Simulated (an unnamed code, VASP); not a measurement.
**One calculation of WS2, two programs**

INCAR

```
SYSTEM = WS2
ALGO     = Normal         ! electronic algorithm
DIPOL    = 0.5 0.5 0.429
EDIFF    = 1E-6           ! SCF threshold, eV
ENCUT    = 520            ! plane-wave cutoff, eV
GGA      = PS             ! functional
IDIPOL   = 3            
ISIF     = 2              ! what is computed and relaxed
ISMEAR   = 0              ! smearing method
IVDW     = 12             ! dispersion correction
LASPH    = .TRUE.         ! aspherical terms in the spheres
LCHARG   = .FALSE.        ! write CHGCAR
LDIPOL   = .TRUE.       
LREAL    = .FALSE.        ! projectors in reciprocal space
LWAVE    = .FALSE.        ! write WAVECAR
NBANDS   = 20             ! bands
NELM     = 100            ! most SCF steps
PREC     = Accurate       ! precision mode
SIGMA    = 0.04           ! smearing width, eV
```

Contents of KPOINTS:

```
k-points
0
G
  12 12 1
  0 0 0
```

The input POSCAR:

```
WS2
1.0
    3.1512655721      0.0000000000      0.0000000000
   -1.5756327861      2.7290760395      0.0000000000
    0.0000000000      0.0000000000     21.3400000000
S W
2 1
Direct
    0.6666666667      0.3333333333      0.3560798896
    0.6666666667      0.3333333333      0.5025104776
    0.3333333333      0.6666666667      0.4292474544
```

Input for the unnamed code:

```yaml
crystal:
  lattice:
    - [3.1512655721, 0.0, 0.0]
    - [-1.5756327861, 2.7290760395, 0.0]
    - [0.0, 0.0, 21.34]
  atoms:
    - { symbol: S, position: [0.6666666667, 0.3333333333, 0.3560798896] }
    - { symbol: W, position: [0.3333333333, 0.6666666667, 0.4292474544] }
    - { symbol: S, position: [0.6666666667, 0.3333333333, 0.5025104776] }
basis:
  ecutwfc: 420
kpoints:
  mp_grid: { grid: [12, 12, 1] }
hamiltonian:
  xc: pbesol
  dispersion: d3bj
scf:
  occupations: { method: gaussian, width: 0.04 }
  n_extra_bands: 7
  max_iter: 160
output:
  forces: true
  eigenvalues: true
efield:
  axis: 3
  dipole_correction: true
```

Alike in both runs: task single point; functional PBEsol; dispersion D3(BJ); k mesh 12 × 12 × 1; occupations gaussian, width 0.04 eV; no spin polarisation.

|  | VASP | unnamed code |
| --- | --- | --- |
| version | VASP 6.6.1 | unnamed code |
| potentials or method | VASP PAW PBE potentials, release 64 (S, W_sv) | scalar-relativistic, plane waves, PAW |
| plane-wave cutoff (eV) | 520 | 420 |
| valence electrons in the cell | 26 | 26 |

The unnamed code gave:

* gap on the k mesh at the Fermi level (eV): 1.90
* least direct gap on the mesh (eV): 1.90
* rms of the force components (eV/Å): 0.014

Which values does VASP return?

gap on the k mesh at the Fermi level (eV): 1.91; least direct gap on the mesh (eV): 1.91; rms of the force components (eV/Å): 0.017.

Caveats: the PAW data sets were made with another functional, which shifts forces and pressure a little (VASP); spin-orbit coupling is left out, which moves the levels of the heavy elements.

Cost of the runs:

- unnamed code: 1.3 s of wall time on 2 threads of an AMD EPYC 9R45 (Zen 5), started by `dft run input.yaml --threads 2 --pin off --max-ram 5120MiB --backend cpu --events-out ev --progress --plain --runs-dir out`.

Each run was timed once on a host shared with other jobs, which can slow it. A run may also have computed things that aren't shown. The unnamed code was a development build.
